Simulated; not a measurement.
The (110) face of several crystals of one structure type (space group Fm-3m (No. 225)), computed alike. One member, relaxed:

```cif
data_structure
_symmetry_space_group_name_H-M 'Fm-3m'
_symmetry_Int_Tables_number 225
_cell_length_a 6.0533
_cell_length_b 6.0533
_cell_length_c 6.0533
_cell_angle_alpha 90.000
_cell_angle_beta 90.000
_cell_angle_gamma 90.000
_cell_volume 221.81
loop_
_atom_site_label
_atom_site_type_symbol
_atom_site_symmetry_multiplicity
_atom_site_Wyckoff_symbol
_atom_site_fract_x
_atom_site_fract_y
_atom_site_fract_z
_atom_site_occupancy
La1 La 4 b 0.50000 0.00000 0.00000 1
P1 P 4 a 0.00000 0.00000 0.00000 1
```

The calculation used DFT PBE, scalar-relativistic, plane waves, PAW. Cutoff 420 eV, Γ-centred meshes, Gaussian smearing of 0.10 eV, no spin polarisation.

Each bulk is relaxed, then a slab of about 10 Å is cut and relaxed with a dipole correction; γ is the mean of the two faces.

```csv
surface,cell lengths (Å),planes,outer planes,area (Å²)
LaP (110),6.053,5,LaP,25.91
YbS (110),5.582,5,YbS,22.03
HfB (110),4.834,7,HfB,16.52
BiSe (110),6.163,5,BiSe,26.85
```

Task: Order them by surface energy, lowest first.
A. HfB (110)
B. BiSe (110)
C. YbS (110)
D. LaP (110)

Result: B (0.25 J/m²), C (1.06 J/m²), D (1.20 J/m²), A (2.66 J/m²).

Task: What are the other results?

Result: 
```csv
surface,γ (J/m²),γ·A (eV a cell),top spacing (%)
LaP (110),1.20,1.93,-8.0
YbS (110),1.06,1.46,-4.6
HfB (110),2.66,2.74,-8.8
BiSe (110),0.25,0.42,-11.0
```

Slabs that rebuild by over 0.8 Å, distort in their middle or lose their symmetry through the k mesh, and polar cuts of insulators, are left out. Of the terminations computed for a plane the cheapest is shown. Bulk energies on two k meshes leave up to 0.04 J/m² open.

The slabs are thin, so differences under about 0.05 J/m² or 0.1 eV aren't settled. Spin-orbit coupling is left out, which matters for the bands of heavy elements. Spin polarisation was left out, and a magnetic state may lie lower. Without a Hubbard U the f levels lie too near the Fermi level, so gaps, band edges and the localisation of f electrons are unreliable. The rocksalt structure is a prototype's; whether HfB takes it wasn't checked. The rocksalt structure is a prototype's; whether BiSe takes it wasn't checked.

γ spans a factor of 10.5, from BiSe (110) to HfB (110).

Wall times, where recorded: PBE cell relaxation (4 runs, 2 atoms), 7.5 to 13 s each; PBE single point (8 runs, 2 to 14 atoms), 6.5 s to 2 min each; PBE relaxation (4 runs, 10 to 14 atoms), 3.5 to 9.4 min each. They ran on 2 to 4 threads of Arm Neoverse V1 or Intel Xeon at 2.5 GHz (Skylake/Cascade Lake). Launch command of the longest: `dft run input.yaml --threads 2 --pin off --max-ram 5632MiB --backend cpu --events-out ev --progress --plain --runs-dir out`. Each time covers all that its run computed. The hosts were shared, and the program was a development build.
